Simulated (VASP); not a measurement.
A run of VASP 6.6.1:

File INCAR:

```
SYSTEM = Ga2AsP
ALGO     = Fast           ! electronic algorithm
EDIFF    = 1E-6           ! SCF threshold, eV
ENCUT    = 520            ! plane-wave cutoff, eV
GGA      = PE             ! functional
ISIF     = 2              ! what is computed and relaxed
ISMEAR   = 0              ! smearing method
LASPH    = .True.         ! aspherical terms in the spheres
LCHARG   = .False.        ! write CHGCAR
LREAL    = .False.        ! projectors in reciprocal space
LWAVE    = .False.        ! write WAVECAR
NBANDS   = 26             ! bands
NELM     = 100            ! most SCF steps
PREC     = Accurate       ! precision mode
SIGMA    = 0.01           ! smearing width, eV
```

Contents of KPOINTS:

```
k-points
0
Gamma
  8 8 8
  0 0 0
```

The input POSCAR:

```
Ga2AsP
1.0
    1.9649260703      1.1344505956      6.4199613415
   -1.9649260703      1.1344505956      6.4199613415
    0.0000000000     -2.2689011913      6.4199613415
P As Ga
1 1 2
Direct
   -0.0000505146     -0.0000505146     -0.0000505146
    0.5001237222      0.5001237222      0.5001237222
    0.6273892173      0.6273892173      0.6273892173
    0.1225375751      0.1225375751      0.1225375751
```

Potentials or basis: VASP PAW PBE potentials, release 64 (P, As, Ga_d).

Command:

```sh
$ cat potpaw_PBE.64/P/POTCAR potpaw_PBE.64/As/POTCAR potpaw_PBE.64/Ga_d/POTCAR > POTCAR
$ mpirun -np 1 vasp_std > vasp.out
```

Hardware: 1 thread of Intel(R) Xeon(R) Platinum 8488C (Sapphire Rapids), on a shared host.

How long does it take, and how much memory?

Wall time 5.7 min on 1 thread of Intel(R) Xeon(R) Platinum 8488C (Sapphire Rapids), on a shared host, peak memory 0.48 GiB. Counts: scf iterations 14, k points 65.
